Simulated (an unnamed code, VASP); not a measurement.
**Ga27N26 (V_N) in two plane-wave programs**

Aim: how closely do two programs agree when they are given the same cell, functional and k mesh? The cell is taken from a series of runs on this material, whose earlier steps may have relaxed, scaled, displaced or heated it; both programs get it as it stands.

Calculated with the unnamed code; plane waves, with VASP 6.6.1 beside it; r2SCAN.

### 1. Set-up

The cell holds 53 atoms: 27 Ga and 26 N. Its edges and angles: a = 9.542 Å, b = 9.542 Å, c = 9.542 Å, α = 60.0°, β = 60.0°, γ = 60.0°. It derives from GaN (GaN (F-43m)). Nearest the centre at fractional (0.417, 0.417, 0.417): Ga14 at 1.82 Å, Ga17 at 1.82 Å, Ga23 at 1.82 Å, Ga15 at 1.82 Å, N38 at 3.07 Å, N48 at 3.07 Å, N33 at 3.08 Å, N43 at 3.08 Å.

Coordinates:

```
Ga N
1.0
     0.00000    6.74729    6.74729
     6.74729    0.00000    6.74729
     6.74729    6.74729    0.00000
Ga N
27 26
Direct
  0.99973 0.00110 0.99984
  0.00039 0.00046 0.33335
  0.00106 0.99983 0.66687
  0.99992 0.33375 0.00007
  0.00029 0.33338 0.33340
  0.00470 0.33437 0.66607
  0.99975 0.66680 0.99986
  0.99342 0.66999 0.33407
  0.00472 0.66238 0.66615
  0.33328 0.00042 0.00047
  0.33365 0.00008 0.33373
  0.33426 0.00485 0.66241
  0.33326 0.33335 0.00043
  0.32516 0.36867 0.32511
  0.36864 0.32572 0.64813
  0.33396 0.66997 0.99356
  0.32524 0.64786 0.32576
  0.33428 0.66607 0.66244
  0.66677 0.99981 0.00119
  0.66229 0.00482 0.33438
  0.67000 0.99347 0.67013
  0.66594 0.33434 0.00489
  0.64799 0.32536 0.36890
  0.66992 0.33408 0.67007
  0.66597 0.66234 0.00492
  0.66233 0.66603 0.33440
  0.66682 0.66689 0.66695
  0.08326 0.08408 0.08332
  0.08402 0.08330 0.41689
  0.08390 0.08395 0.74987
  0.08324 0.41681 0.08335
  0.07545 0.42043 0.41777
  0.09953 0.41202 0.74395
  0.08243 0.75126 0.08257
  0.07542 0.75375 0.41785
  0.08387 0.74985 0.74990
  0.41678 0.08330 0.08410
  0.41193 0.09954 0.41206
  0.42044 0.07572 0.75371
  0.41772 0.42046 0.07543
  0.42044 0.41786 0.75385
  0.41762 0.75362 0.07586
  0.41200 0.74397 0.41210
  0.41657 0.75400 0.74307
  0.74978 0.08392 0.08401
  0.75375 0.07544 0.42060
  0.75122 0.08251 0.75134
  0.74384 0.41199 0.09971
  0.75369 0.41776 0.42053
  0.75387 0.41666 0.75404
  0.74976 0.74983 0.08401
  0.74291 0.75398 0.41671
  0.75389 0.74293 0.75411
```

### 2. The unnamed code: single point, r2SCAN

The unnamed code runs on its PAW soft_1 files.

With cell and atoms fixed, the geometry can't cause a difference; cores, projectors, grids and the points listed under the comparison can.

Contents of input.yaml:

```yaml
crystal:
  checkpoint: "../qm1.relax.run"
  host: checkpoint
basis:
  ecutwfc: 500
  xc_grid: 2
hamiltonian:
  xc: r2scan
  pseudopotentials: { kind: paw, paw: { folder: soft_1 } }
kpoints:
  mp_grid: { grid: [2, 2, 2], shift: [0.5, 0.5, 0.5] }
scf:
  occupations: { method: fixed }
  max_iter: 60
output:
  forces: true
  eigenvalues: true
  charged_corrections: { defect_position: [0.416667, 0.416667, 0.416667] }
checkpoint:
  read: "../qm1.relax.run"
  write: "../qm1.point_neutral.run"
  compress: false
  write_wavefunctions: false
  write_every: 100000
magnetization:
  spin_polarized: true
  initial_magnetization: 1
  spin_locking: { lock_magnetization: hard }
```

On the command line:

```bash
$ dft run input.yaml --threads 4 --pin off --max-ram 15073MiB --backend cpu --events-out ev --progress --plain --runs-dir out
```

Numbers of over 12 decimals in the logs are rounded to 6 here.

What it wrote:

```text
Warning: This run holds its total moment fixed (magnetization.spin_locking.lock_magnetization: hard) and mixes its density by anderson or broyden (scf.mixing.algorithm, typed or taken by auto). Slabs with a fixed moment have converged under broyden above another state at the same moment, at the default mixing steps and at smaller ones, and under scf.lower_state_search: standard, light or off a state that such a mixer [...]
checkpoint.read: the saved state was converged at a total charge of -1 e, and this run's is 0 e: a saved density that it takes is scaled to its electron count
crystal.checkpoint: the structure is that of <dir>, a `relax` run, at its step 16: its result, under r2scan at a charge of -1 e; 53 atoms read, 0 with a starting moment; this deck's charge is 0 e; crystal.structure_sha256 for this input is
Engine: dft, x86_64-unknown-linux-gnu
Pseudopotentials: kind: paw
Pseudopotential: Ga, paw, valence charge 13, recommended cutoff 500 eV (meta_gga), soft_1/Ga.paw
Pseudopotential: N, paw, valence charge 5, recommended cutoff 500 eV (meta_gga), soft_1/N.paw
Functional definition: r2SCAN
  parameter k0 = 0.174
  parameter k1 = 0.065
  parameter a1 = 4.9479
  exchange = r2scan_x(k0 = k0, k1 = k1, a1 = a1)
  correlation = r2scan_c
Crystal: 53 atoms, lattice volume = 614.353 Å³
Basis set: ecut = 500 eV, 15593 PW (Γ), exchange–correlation on 144×144×144 points (8 copies of the dense FFT grid, shifted against one another)
Bands: 294, of which v1, the nominal top of the filled ones, is band 241 counted from 1 (240 counted from 0)
Symmetry: 1 space group operations
Space group: P1 (ITA 1), of the structure as read, at distance tolerance 8.5e-5 Å
Magnetic group: BNS 1.1 (UNI 1), of the structure as read, at distance tolerance 8.5e-5 Å
k-points: 4 of 8 (time reversal used)
Non-local potential: Ga, projectors of the file, l = 0: 2, l = 1: 2, l = 2: 3, l = 3: 1
Non-local potential: N, projectors of the file, l = 0: 2, l = 1: 2, l = 2: 1
PAW form: soft (Blöchl's): semilocal exchange-correlation on the pseudo side does not see the compensation charge
PAW frozen core: Ga, regenerated for the run's functional (the file was generated under x = pbe(κ = 0.804, μ = 0.219515), c = pbe(β = 0.066725))
PAW frozen core: N, regenerated for the run's functional (the file was generated under x = pbe(κ = 0.804, μ = 0.219515), c = pbe(β = 0.066725))
PAW one-centre angular grid: Ga, 590 points (default); XC on 160 Gauss nodes
PAW one-centre angular grid: N, 302 points (default); XC on 160 Gauss nodes
Initial density: read from a saved state, or passed on in memory by an earlier SCF of this step, an earlier step, the calling program or the single point that the run made first
Starting moments: Σ|m| = 1 μB on 53 of 53 sites; this step starts from the density that it was given
Initial wavefunctions: those read from a saved state, or passed on in memory by an earlier step or the calling program
Functional: x = r2scan, c = r2scan; τ floored in thin density (d = 2e-4 eV/Å³)
iter 1 solved again at ethr=2.42e-4 eV; its pass at ethr=3.10e-3 eV (dr2=1.16e0 eV) is discarded
SCF iter   1: F=—  HF=-112372.822432 eV  |F-HF|=—  |Δ(HF+E_count)|=         —  Δρ=7.63e-3 (↑4.97e-3 ↓7.63e-3)  dr2=1.16e0  dr2_τ=2.50e-3  dr2_m=5.38e-2  M=1.000 μB ∫|m|=1.010 μB  β_m=0.30  ethr=2.42e-4  ⟨swp⟩=1.0  Hψ=6552  notcnv=0  defer=392
preconditioner: auto → Resta (q_TF=auto, 2.619 Å⁻¹)  ε∞=4.5  [insulator: Δε(μ)=0.819 eV  Ē_g=17.546 eV  n_scr=168 (ndim 8)  ℏωp=32.9 eV  f_vac=0.001  ε∞_Penn≈4.5]
spin=Collinear: Resta preconditioning applied to the charge; magnetization (m = ρ↑ − ρ↓) channel mixes plain (no charge-response kernel on spin).
SCF iter   2: F=—  HF=-112372.665131 eV  |F-HF|=—  |Δ(HF+E_count)|=   1.57e-1  Δρ=5.27e-3 (↑3.00e-3 ↓5.27e-3)  dr2=5.26e-1  dr2_τ=4.48e-4  dr2_m=3.29e-2  M=1.000 μB ∫|m|=1.022 μB  β_m=1.20  ethr=2.41e-4  ⟨swp⟩=2.0  Hψ=2013  notcnv=0  defer=412  κ⁻¹=1.0e0(r=1)
SCF iter   3: F=—  HF=-112372.640212 eV  |F-HF|=—  |Δ(HF+E_count)|=   2.49e-2  Δρ=1.15e-3 (↑1.09e-3 ↓1.15e-3)  dr2=4.06e-2  dr2_τ=1.37e-4  dr2_m=2.73e-4  M=1.000 μB ∫|m|=1.177 μB  β_m=1.20  ethr=1.09e-4  ⟨swp⟩=3.0  Hψ=4085  notcnv=0  defer=412  κ⁻¹=1.4e-2(r=2)
SCF iter   4: F=—  HF=-112372.636656 eV  |F-HF|=—  |Δ(HF+E_count)|=   3.56e-3  Δρ=7.66e-4 (↑7.66e-4 ↓7.53e-4)  dr2=1.22e-2  dr2_τ=5.61e-5  dr2_m=4.15e-5  M=1.000 μB ∫|m|=1.196 μB  β_m=1.20  ethr=8.44e-6  ⟨swp⟩=2.6  Hψ=4264  notcnv=0  defer=412  κ⁻¹=1.2e-2(r=3)
[...]
k-point 1 ↑: bands = [... 237 lower, 8.7992, 8.9307, 9.0417, 10.5204, 12.0559, 12.5037, 13.3834, 13.5631, ... 49 higher]
  k-point 2 ↑: bands = [... 237 lower, 8.7833, 8.9210, 9.0325, 10.1729, 12.3159, 12.7474, 13.1557, 13.4874, ... 49 higher]
  k-point 3 ↓: bands = [... 237 lower, 8.8178, 8.9580, 9.0596, 11.3179, 12.1500, 12.6088, 13.4563, 13.6148, ... 49 higher]
```

Wall time 2.2 min (4 threads of Intel Xeon 6975P-C (Granite Rapids), shared host); peak memory 4.9 GiB.

### 3. VASP: single point, r2SCAN

The same cell, functional and mesh now go to VASP, with its own data sets.

Lines of VASP's logs that name or quote its potential files are left out.

Contents of INCAR:

```
SYSTEM = Ga27N26
PREC = Accurate
ENCUT = 580
EDIFF = 1E-06
NELM = 200
ISMEAR = 0
SIGMA = 0.01
LREAL = Auto
ALGO = Normal
METAGGA = R2SCAN
LASPH = .TRUE.
NBANDS = 278
ISPIN = 2
MAGMOM = 0 0 0 -0 0 -0 -0 -0 -0 0 -0 -0 0 0.03 0.03 -0 0.03 -0 0 -0 -0 -0 0.03 -0 -0 -0 0 0 0 0 0 0.05 -0.01 0 0.04 0 0 -0.01 0.04 0.05 0.05 0.04 -0 0 0 0.04 0 -0.01 0.05 0 0 0 0
LORBIT = 11
LWAVE = .FALSE.
LCHARG = .FALSE.
ISIF = 2
ISYM = 0
NUPDOWN = 1
GGA_COMPAT = .FALSE.
LMIXTAU = .TRUE.
```

Contents of POSCAR:

```
Ga27N26
1.0
    0.0000000000      6.7472908298      6.7472908298
    6.7472908298      0.0000000000      6.7472908298
    6.7472908298      6.7472908298      0.0000000000
Ga N
27 26
Direct
    0.9997337732      0.0010975522      0.9998424446
    0.0003949871      0.0004605271      0.3333534815
    0.0010605612      0.9998344030      0.6668740436
    0.9999243914      0.3337502267      0.0000673052
    0.0002892597      0.3333765191      0.3333963153
    0.0046988061      0.3343670277      0.6660702007
    0.9997537697      0.6667986692      0.9998574615
    0.9934235157      0.6699866624      0.3340716520
    0.0047223250      0.6623824012      0.6661454311
    0.3332754044      0.0004196534      0.0004712154
    0.3336481810      0.0000771982      0.3337303688
    0.3342647900      0.0048459890      0.6624104911
    0.3332603097      0.3333453763      0.0004304494
    0.3251583671      0.3686692584      0.3251057370
    0.3686413292      0.3257209386      0.6481265227
    0.3339609990      0.6699660502      0.9935551397
    0.3252356041      0.6478577410      0.3257602646
    0.3342819269      0.6660748953      0.6624441787
    0.6667660445      0.9998078019      0.0011851653
    0.6622897147      0.0048188376      0.3343829919
    0.6699972413      0.9934723572      0.6701275621
    0.6659364875      0.3343383163      0.0048864039
    0.6479905681      0.3253579962      0.3689027946
    0.6699156001      0.3340788654      0.6700736332
    0.6659742782      0.6623370504      0.0049198493
    0.6623307660      0.6660327213      0.3344011497
    0.6668239656      0.6668936126      0.6669535310
    0.0832623982      0.0840769322      0.0833161425
    0.0840230895      0.0833043268      0.4168915552
    0.0839039358      0.0839484292      0.7498690622
    0.0832353877      0.4168128210      0.0833474375
    0.0754510407      0.4204347758      0.4177742036
    0.0995279835      0.4120155931      0.7439496545
    0.0824321460      0.7512599438      0.0825657284
    0.0754242532      0.7537540086      0.4178483393
    0.0838675663      0.7498523447      0.7498973258
    0.4167844432      0.0832991508      0.0840952889
    0.4119281695      0.0995424596      0.4120600086
    0.4204445721      0.0757239146      0.7537081874
    0.4177207337      0.4204646757      0.0754257510
    0.4204394434      0.4178615156      0.7538476071
    0.4176197035      0.7536154345      0.0758585989
    0.4119950447      0.7439699069      0.4121013352
    0.4165709532      0.7540011454      0.7430723477
    0.7497782442      0.0839229133      0.0840076870
    0.7537541351      0.0754382499      0.4205971023
    0.7512221366      0.0825110660      0.7513433708
    0.7438435045      0.4119922632      0.0997052704
    0.7536857876      0.4177554120      0.4205306067
    0.7538743951      0.4166646451      0.7540433975
    0.7497646475      0.7498287272      0.0840147737
    0.7429110175      0.7539793099      0.4167110286
    0.7538918535      0.7429346611      0.7541102166
```

Contents of KPOINTS:

```
Points of the shifted mesh
8
Reciprocal
 0.2500000000  0.2500000000  0.2500000000 1
 0.2500000000  0.2500000000  0.7500000000 1
 0.2500000000  0.7500000000  0.2500000000 1
 0.2500000000  0.7500000000  0.7500000000 1
 0.7500000000  0.2500000000  0.2500000000 1
 0.7500000000  0.2500000000  0.7500000000 1
 0.7500000000  0.7500000000  0.2500000000 1
 0.7500000000  0.7500000000  0.7500000000 1
```

The projector-augmented-wave data sets are Ga_d and N (PBE family, release 64).

On the command line:

```bash
$ export OMP_NUM_THREADS=3
$ mpirun -np 1 vasp_std
```

What it wrote:

```text
[banner, memory and clock lines left out]
running    1 mpi-ranks, on    1 nodes
[...]
Offloading initialized ...    1 GPUs detected
[...]
|                                                                             |
|               ----> ADVICE to this user running VASP <----                  |
|                                                                             |
|     You enforced a specific xc type in the INCAR file but a different       |
|     [... a line on the potential file left out ...]
|     I HOPE YOU KNOW WHAT YOU ARE DOING!                                     |
|                                                                             |

 LDA part: xc-table for (None), standard interpolation
 POSCAR, INCAR and KPOINTS ok, starting setup
[...]
entering main loop
       N       E                     dE             d eps       ncg     rms          rms(c)
DAV:   1     0.955258934589E+04    0.95526E+04   -0.18721E+05  9150   0.355E+03
DAV:   2     0.194811637756E+04   -0.76045E+04   -0.72582E+04  8896   0.103E+03
DAV:   3    -0.312345026625E+03   -0.22605E+04   -0.21306E+04 10456   0.356E+02
DAV:   4    -0.658180657822E+03   -0.34584E+03   -0.33449E+03  9512   0.137E+02
[...]
DAV:  23    -0.577412936614E+03    0.20726E-05   -0.11072E-06  5272   0.640E-03    0.258E-03
DAV:  24    -0.577412934877E+03    0.17371E-05   -0.50647E-07  5144   0.450E-03    0.758E-04
DAV:  25    -0.577412934439E+03    0.43746E-06   -0.69716E-07  5120   0.387E-03
   1 F= -.57741293E+03 E0= -.57741293E+03  d E =-.494064E-27  mag=     1.0000
```

OUTCAR, selected parts (step 3):

```text
  FREE ENERGIE OF THE ION-ELECTRON SYSTEM (eV)
  ---------------------------------------------------
  free  energy   TOTEN  =      -577.4129344394 eV

  energy  without entropy=     -577.4129344394  energy(sigma->0) =     -577.41293444

 magnetization (x)
# of ion       s       p       d       tot
------------------------------------------
    1        0.000   0.000   0.000   0.000
    2        0.003   0.006   0.002   0.011
    3       -0.000   0.000   0.000   0.000
    4        0.000  -0.001   0.000  -0.000
    5        0.002   0.005   0.003   0.011
    6       -0.000  -0.000   0.000  -0.000
    7       -0.000   0.000   0.000  -0.000
    8       -0.001  -0.002  -0.000  -0.003
    9       -0.000  -0.000   0.000  -0.000
   10        0.003   0.006   0.002   0.011
   11       -0.000  -0.001   0.000  -0.001
   12       -0.000  -0.000   0.000  -0.000
   13        0.002   0.005   0.003   0.010
[...]
--------------------------------------------------
tot          0.182   0.503   0.057   0.741

[... 1 further part left out ...]
```

The run ends at a pressure of 0.01 GPa, with forces up to 1.6 eV/Å.

### 4. Comparison

Known differences besides the potentials themselves: VASP starts from the moments at which the unnamed code ended; VASP keeps PBE cores, the unnamed code makes them for the functional; fixed occupations in the unnamed code, narrow Gaussian smearing in VASP; the cutoff is 500 eV in the unnamed code and 580 eV in VASP (PREC = Accurate, projectors in real space); site moments are counted in spheres of each program's own size. Total energies have different zeros and are not compared.

Compared:

```tsv
quantity	unnamed code	VASP	difference
total moment, fixed by the input (μB)	1.00	1.00	0.00
moment on Ga15 (μB)	0.03	0.10	-0.06
moment on Ga17 (μB)	0.03	0.10	-0.06
moment on Ga23 (μB)	0.03	0.10	-0.06
moment on Ga14 (μB)	0.03	0.09	-0.06
```

Forces on 7 of the 53 atoms, those with the largest forces and the largest differences (eV/Å; atoms numbered as in POSCAR):

```tsv
atom	unnamed code x, y, z	VASP x, y, z
Ga14	-1.121, 0.111, -1.133	-1.099, 0.152, -1.111
Ga15	1.107, -0.089, -1.158	1.088, -0.128, -1.142
Ga17	1.120, 0.077, 1.143	1.108, 0.118, 1.129
Ga23	-1.143, -0.092, 1.129	-1.130, -0.132, 1.110
N35	-0.605, 0.285, -0.073	-0.602, 0.287, -0.071
N40	0.608, 0.278, 0.072	0.608, 0.281, 0.073
N46	0.611, -0.293, -0.072	0.608, -0.294, -0.071
```

The forces differ by 10 meV/Å r.m.s., which is 3.2 % of the r.m.s. force of 0.321 eV/Å (both taken over all components).

### 5. Outcome

| Quantity | Value |
| --- | --- |
| r.m.s. force difference (single point, r2SCAN) | 3.2 % of the r.m.s. force |

In words: The r.m.s. force difference is 3.2 % of the r.m.s. force (single point, r2SCAN), beyond the 3 % picked in this series as the mark of a large difference. Such differences can come from data sets, numerical settings and the points named under the comparisons, not from the functional's error against experiment.

[Lines on the potential files, build, host, timing and source positions are cut from VASP's logs without a mark.]

[Logs are printed without paths, hosts, clocks, repeated set-up lines and the standing remarks that a program may print on its own settings, such as how far it seeks lower states.]

[Hosts, paths, dates, database ids (printed as entryN), source tags and the programs' standing remarks are cut or masked in the printed files.]

[VASP runs that did not converge can be left out without a line of their own.]
